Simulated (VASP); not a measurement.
BaFeO3:

```
Ba Fe O
1.0
     4.02890    0.00000    0.00000
     0.00000    4.02890    0.00000
     0.00000    0.00000    4.02890
Ba Fe O
1 1 3
Direct
  0.00000 0.00000 0.00000
  0.50000 0.50000 0.50000
  0.00000 0.50000 0.50000
  0.50000 0.00000 0.50000
  0.50000 0.50000 0.00000
```

The cell was built by a generator and needn't be a form met in nature.

```yaml
Program: VASP 6.6.1
Task: relaxation of cell and atoms
Functional: PBE
Potentials_or_basis: VASP PAW PBE potentials, release 64 (Ba_sv, Fe, O)
Cutoff: 520 eV
k_mesh: 4 × 4 × 4
Occupations: gaussian, width 0.15 eV
Spin: collinear spin, ferromagnetic start
Starting_moments: "[0.0, 3.0, 0.0, 0.0, 0.0] μB"
```

At the start: pressure -6.2 GPa; volume 13.08 Å³/atom.

Question: Where does the relaxation end?

Answer: Over 3 steps the energy falls by 12.3 meV/atom and the volume is 12.46 Å³/atom (-4.7 %); space group Pm-3m (No. 221, to 0.05 Å); moment 3.47 μB per cell.

Step by step:
```tsv
step	energy change (eV)	largest force (eV/Å)	pressure (GPa)	volume (Å³)
1	0.0000	0.0000	-6.17	65.40
2	-0.0437	0.0000	3.69	60.75
3	-0.0617	0.0000	0.08	62.32
```

Final structure:
```yaml
crystal:
  lattice:
    - [3.96464, 0.00000, 0.00000]
    - [0.00000, 3.96464, 0.00000]
    - [0.00000, 0.00000, 3.96464]
  atoms:
    - { symbol: Ba, position: [0.00000, 0.00000, 0.00000] }
    - { symbol: Fe, position: [0.50000, 0.50000, 0.50000] }
    - { symbol: O, position: [0.00000, 0.50000, 0.50000] }
    - { symbol: O, position: [0.50000, 0.00000, 0.50000] }
    - { symbol: O, position: [0.50000, 0.50000, 0.00000] }
```

Caveat: the k mesh is coarse (spacing up to 0.39 Å⁻¹), so the values aren't converged; a cell with one magnetic atom can't hold antiferromagnetic order, which such compounds often take.

Cost: the PBE cell relaxation behind this (5 atoms in its input) needed 24 s of wall time on one MPI rank of Intel Xeon 6975P-C (Granite Rapids). Launch command: `mpirun -np 1 vasp_std > vasp.out`. The host was shared with other jobs, which can slow a run.
